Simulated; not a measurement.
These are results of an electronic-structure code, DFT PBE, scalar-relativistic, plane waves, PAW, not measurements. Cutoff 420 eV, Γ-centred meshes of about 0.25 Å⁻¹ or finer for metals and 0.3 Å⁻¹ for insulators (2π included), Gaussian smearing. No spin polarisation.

These are static total energies at zero pressure.

Two relaxed structures of MgCd3Se4:

A.

Space group P-4m2 (No. 115). a = 4.354 Å, b = 4.354 Å, c = 12.241 Å, α = 90.00°, β = 90.00°, γ = 90.00°
```json
{"atom": "Mg", "site": "1a", "symmetry": "-4m2", "x": "0.0000", "y": "0.0000", "z": "0.0000"}
{"atom": "Cd", "site": "2f", "symmetry": "2mm.", "x": "0.5000", "y": "0.5000", "z": "0.2449"}
{"atom": "Cd", "site": "1d", "symmetry": "-4m2", "x": "0.0000", "y": "0.0000", "z": "0.5000"}
{"atom": "Se", "site": "2g", "symmetry": "2mm.", "x": "0.5000", "y": "0.0000", "z": "0.3725"}
{"atom": "Se", "site": "2g", "symmetry": "2mm.", "x": "0.0000", "y": "0.5000", "z": "0.1168"}
```

B.

Space group P6_3mc (No. 186). a = 8.695 Å, b = 8.695 Å, c = 7.091 Å, α = 90.00°, β = 90.00°, γ = 120.00°
```json
{"atom": "Mg", "site": "2b", "symmetry": "3m.", "x": "0.3333", "y": "0.6667", "z": "0.4984"}
{"atom": "Cd", "site": "6c", "symmetry": ".m.", "x": "0.1672", "y": "0.8328", "z": "0.0000"}
{"atom": "Se", "site": "6c", "symmetry": ".m.", "x": "0.1700", "y": "0.8300", "z": "0.3787"}
{"atom": "Se", "site": "2b", "symmetry": "3m.", "x": "0.3333", "y": "0.6667", "z": "0.8654"}
```

Question: Which would you expect to be lower, and how large is the difference?

Answer: They are level within the accuracy (under 1 meV/atom apart). A has Mg and Cd ordered on zinc blende sites, space group P-4m2 (No. 115), 29.0 Å³/atom and a gap of 0.92 eV on its mesh; B has Mg and Cd ordered on wurtzite sites, space group P6_3mc (No. 186), 29.0 Å³/atom and a gap of 1.03 eV. In A, around Mg lie 4 Se at 2.60 Å; Cd on a site of symmetry 2mm is surrounded by 4 Se at 2.68 Å; around Se on its first site lie 4 Cd at 2.68 Å; 2 more sites not described. In B, Mg has 4 Se at 2.60 Å; Cd is surrounded by 4 Se at 2.68–2.69 Å; Se on a site of symmetry m is surrounded by 1 Mg at 2.60 Å and 3 Cd at 2.68–2.69 Å; 1 more site not described. Both come from trial cells of a structure search.

Kohn–Sham gaps at this level usually fall short of measured ones. Cells relaxed within their symmetry can be saddle points.

Time and hardware: of two of the runs behind this (PBE cell relaxation; inputs of 8 to 16 atoms), the shorter took 5.1 min of wall time and the longer 15 min, on one thread of Arm Neoverse V1. Launch command: `dft run input.yaml --threads 1 --pin off --max-ram 2560MiB --backend cpu --events-out ev --progress --plain --runs-dir out`. The hosts were shared with other jobs. The program was a development build.
